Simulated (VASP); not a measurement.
Wanted: the native input for a VASP 6.6.1 run.

```
Task                   : single point
Functional             : PBE
Potentials or basis    : VASP PAW PBE potentials, release 64 (Zr_sv, O)
Cutoff                 : 520 eV
k mesh                 : 12 × 12 × 1
Occupations            : gaussian, width 0.02 eV
Spin                   : no spin polarisation
Dipole correction      : yes
Further INCAR settings : ALGO = Normal; EDIFF = 1e-06; NBANDS = 19
```

The structure of ZrO2 lies in POSCAR:

```
ZrO2
1.0
    3.2765933791     -0.0000002639      0.0000000000
   -1.6382964610      2.8376132362      0.0000000000
    0.0000000000      0.0000000000     28.0328830400
Zr O
1 2
Direct
    0.0000000000      0.0000000000      0.3032153342
    0.6666666667      0.3333333333      0.3376248847
    0.3333333333      0.6666666667      0.2688057837
```

The cell was built by a generator and needn't be a form met in nature.

The cell isn't the ideal one: species swapped into a sheet of the PrO2 type.

These files were run (other wordings do the same):

INCAR

```
ALGO     = Normal         # electronic algorithm
DIPOL    = 0.5 0.5 0.303
EDIFF    = 1E-6           # SCF threshold, eV
ENCUT    = 520            # plane-wave cutoff, eV
GGA      = PE             # functional
IDIPOL   = 3            
ISIF     = 2              # what is computed and relaxed
ISMEAR   = 0              # smearing method
LASPH    = True           # aspherical terms in the spheres
LCHARG   = False          # write CHGCAR
LDIPOL   = True         
LREAL    = False          # projectors in reciprocal space
LWAVE    = False          # write WAVECAR
NBANDS   = 19             # bands
NELM     = 100            # most SCF steps
PREC     = Accurate       # precision mode
SIGMA    = 0.02           # smearing width, eV
```

KPOINTS

```
k-points
0
Gamma
  12 12 1
```

Potentials or basis: VASP PAW PBE potentials, release 64 (Zr_sv, O).

Launch:

```console
$ cat potpaw_PBE.64/Zr_sv/POTCAR potpaw_PBE.64/O/POTCAR > POTCAR
$ mpirun -np 1 vasp_std > vasp.out
```

It gave:

| Quantity | Value |
| --- | --- |
| Largest force | 0.013 eV/Å |
| Band gap on the k mesh | 4.42 eV, indirect (least direct gap 4.69 eV) |

It took 91 s on 1 thread of Intel(R) Xeon(R) Platinum 8375C CPU @ 2.90GHz (Ice Lake) (shared host), peak memory 0.35 GiB.
